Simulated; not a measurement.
Ribbons are cut from the relaxed Te2Mo monolayer (P-3m1, bond 2.75 Å, gap on the mesh 0.00 eV); N counts dimer lines (armchair) or zigzag chains, and the edge energy is per length, the mean of both edges over the sheet.

Theory: DFT PBE, scalar-relativistic, plane waves, PAW.

Cutoff 420 eV, Gaussian smearing of 0.05 eV, energies at zero smearing, symmetry of each start kept, collinear spin where a moment is listed.

```json
{"start": "zigzag, N = 4, edge spins started opposed", "atoms": "12", "k mesh": "1×1×25", "edge energy (eV/Å)": "-0.083", "period (Å)": "3.362", "gap on the mesh (eV)": "0", "size of the moment (μB per cell)": "0.00"}
{"start": "armchair, N = 5", "atoms": "15", "k mesh": "1×1×9", "edge energy (eV/Å)": "0.098", "period (Å)": "6.054", "gap on the mesh (eV)": "0", "size of the moment (μB per cell)": "-"}
```

A dash: not computed, or not clear enough to read.

Spin-orbit coupling is left out, which matters for the bands of heavy elements. The gap is read on a mesh, which can miss the band edges, so it can be too wide.

Edges run without spin may have a lower magnetic state.

Cost: 2 runs of about 2.1 core-hours in all, on Intel Xeon Platinum 8259CL (Skylake/Cascade Lake) (shared hosts).